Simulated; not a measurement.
These are results of an electronic-structure code, DFT PBE, scalar-relativistic, plane waves, PAW, not measurements. Each cell gets a short relaxation within its symmetry: 420 eV, a coarse mesh through Γ, smearing of 0.2 eV, at most 16 steps to 0.08 eV/Å and 0.8 GPa. No spin polarisation. Energies are free energies per atom, good to about 0.1 eV/atom between metallic cells, end volumes are rough, and groups of ends are read at 0.1 Å.

Two trial cells of Be₃AgRh₄, not yet relaxed:

A.

```yaml
crystal:
  lattice:
    - [3.30356, 0.00000, 0.00000]
    - [0.00000, 3.30356, 0.00000]
    - [0.00000, 0.00000, 8.13375]
  atoms:
    - { symbol: Be, position: [0.00000, 0.00000, 0.30192] }
    - { symbol: Be, position: [0.00000, 0.00000, 0.69808] }
    - { symbol: Be, position: [0.50000, 0.50000, 0.00000] }
    - { symbol: Ag, position: [0.50000, 0.50000, 0.50000] }
    - { symbol: Rh, position: [0.50000, 0.00000, 0.16199] }
    - { symbol: Rh, position: [0.00000, 0.50000, 0.83801] }
    - { symbol: Rh, position: [0.50000, 0.00000, 0.83801] }
    - { symbol: Rh, position: [0.00000, 0.50000, 0.16199] }
```

B.

```yaml
crystal:
  lattice:
    - [4.66920, 0.00000, 0.00000]
    - [0.00000, 4.66920, 0.00000]
    - [0.00000, 0.00000, 4.66920]
  atoms:
    - { symbol: Be, position: [0.00000, 0.50000, 0.00000] }
    - { symbol: Be, position: [0.00000, 0.00000, 0.50000] }
    - { symbol: Be, position: [0.50000, 0.00000, 0.00000] }
    - { symbol: Ag, position: [0.00000, 0.00000, 0.00000] }
    - { symbol: Rh, position: [0.76292, 0.23708, 0.76292] }
    - { symbol: Rh, position: [0.23708, 0.76292, 0.76292] }
    - { symbol: Rh, position: [0.76292, 0.76292, 0.23708] }
    - { symbol: Rh, position: [0.23708, 0.23708, 0.23708] }
```

Question: Does the order of the two change on relaxation?

Answer: As given, A is lower by 2.29 eV/atom. Relaxed, A is lower by 0.49 eV/atom, so the order holds. A goes from P4/mmm at 11.1 Å³/atom to P4/mmm at 13.3 Å³/atom and gains 1.00 eV/atom. B goes from P-43m at 12.7 Å³/atom to P-43m at 14.4 Å³/atom and gains 2.81 eV/atom. The closest pair in A goes from Be–Rh at 2.01 Å to Be–Rh at 2.21 Å. The closest pair in B goes from Ag–Rh at 1.92 Å to Be–Rh at 2.30 Å. At the end: counting all near atoms (those within 1.25 times the shortest distance at each site; a plus sign parts nearer from farther groups; a slash parts the counts of unlike sites), A has Be 5/8, Ag 16+2, Rh 5 and B has Be 6, Ag 10, Rh 3+4. The lowest end among all the guesses of this search lies 0.25 eV/atom under the better of the two.

Timing: of two of the runs behind this (PBE cell relaxation; inputs of 8 atoms), the shorter took 37 s of wall time and the longer 63 s, on one thread of Intel Xeon Platinum 8488C (Sapphire Rapids). Launch command: `dft run input.yaml --threads 1 --pin off --max-ram 2560MiB --backend cpu --events-out ev --progress --plain --runs-dir out`. The hosts were shared, and the program was a development build.
